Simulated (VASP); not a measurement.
Mg2Si: relaxation of the atoms with PBE

Slab: Mg2Si, a slab with vacuum.

```
Mg Si
1.0
     4.49676    0.00000    0.00000
    -2.24838    3.89431    0.00000
     0.00000    0.00000   14.17891
Mg Si
6 3
Direct
  0.00000 0.00000 0.17632
  0.33333 0.66667 0.30579
  0.66667 0.33333 0.43526
  0.00000 0.00000 0.56474
  0.33333 0.66667 0.69421
  0.66667 0.33333 0.82368
  0.66667 0.33333 0.24105
  0.33333 0.66667 0.50000
  0.00000 0.00000 0.75895
```

The cell was built by a generator and needn't be a form met in nature.

```yaml
Program: VASP 6.6.1
Task: relaxation of the atoms
Functional: PBE
Potentials_or_basis: VASP PAW PBE potentials, release 64 (Mg, Si)
Cutoff: 520 eV
k_mesh: 7 × 7 × 1
Occupations: gaussian, width 0.03 eV
Spin: no spin polarisation
Dipole_correction: yes
Further_INCAR_settings: ALGO = Normal; EDIFF = 1e-06; IBRION = 2; EDIFFG = -0.01; NSW = 90
```

* Energy gained by relaxing: 15.1 meV/atom
* Ionic steps: 11
* Largest force after relaxing: 0.006 eV/Å
* Band gap on the k mesh: 0.61 eV, indirect (least direct gap 1.02 eV)

Forces on the atoms (eV/Å):
```
Mg   0.000  0.000 -0.002
Mg   0.000  0.000 -0.001
Mg   0.000  0.000 -0.003
Mg   0.000  0.000  0.003
Mg   0.000  0.000  0.001
Mg   0.000  0.000  0.002
Si   0.000  0.000  0.006
Si   0.000  0.000  0.000
Si   0.000  0.000 -0.006
```

The path:
| step | energy change (eV) | largest force (eV/Å) | pressure (GPa) |
| --- | --- | --- | --- |
| 1 | 0.0000 | 0.5557 | -1.11 |
| 2 | -0.0495 | 0.4463 | -1.08 |
| 3 | -0.1180 | 0.1757 | -0.93 |
| 4 | -0.1186 | 0.1875 | -0.91 |
| 5 | -0.1256 | 0.0954 | -0.86 |
| 6 | -0.1295 | 0.0720 | -0.77 |
| 7 | -0.1312 | 0.0469 | -0.73 |
| 8 | -0.1339 | 0.0401 | -0.59 |
| 9 | -0.1340 | 0.0486 | -0.57 |
| 10 | -0.1355 | 0.0182 | -0.48 |
| 11 | -0.1358 | 0.0055 | -0.44 |

Final structure:
```cif
data_structure
_symmetry_space_group_name_H-M 'P 1'
_symmetry_Int_Tables_number 1
_cell_length_a 4.4968
_cell_length_b 4.4968
_cell_length_c 14.1789
_cell_angle_alpha 90.000
_cell_angle_beta 90.000
_cell_angle_gamma 120.000
_cell_volume 248.30
loop_
_atom_site_label
_atom_site_type_symbol
_atom_site_fract_x
_atom_site_fract_y
_atom_site_fract_z
_atom_site_occupancy
Mg1 Mg 0.00000 0.00000 0.19005 1
Mg2 Mg 0.33333 0.66667 0.30753 1
Mg3 Mg 0.66667 0.33333 0.43412 1
Mg4 Mg 0.00000 0.00000 0.56588 1
Mg5 Mg 0.33333 0.66667 0.69247 1
Mg6 Mg 0.66667 0.33333 0.80995 1
Si1 Si 0.66667 0.33333 0.23656 1
Si2 Si 0.33333 0.66667 0.50000 1
Si3 Si 0.00000 0.00000 0.76344 1
```

Levels at points of the mesh, in eV from the valence-band top:
| k point | band 8 | band 9 | band 10 | band 11 | band 12 | band 13 | band 14 | band 15 | band 16 | band 17 |
| --- | --- | --- | --- | --- | --- | --- | --- | --- | --- | --- |
| (0.00, 0.00, 0.00) | -0.47 | -0.27 | -0.27 | 0.00 | 0.00 | 1.02 | 1.58 | 2.00 | 2.33 | 2.65 |

Run time: 4.3 min on 2 MPI ranks on AMD EPYC 7R13 Processor (Zen 3), with other jobs on the host, peak memory 0.37 GiB a rank.

Expect the measured gap to be larger: semilocal functionals such as PBE lack the derivative discontinuity.
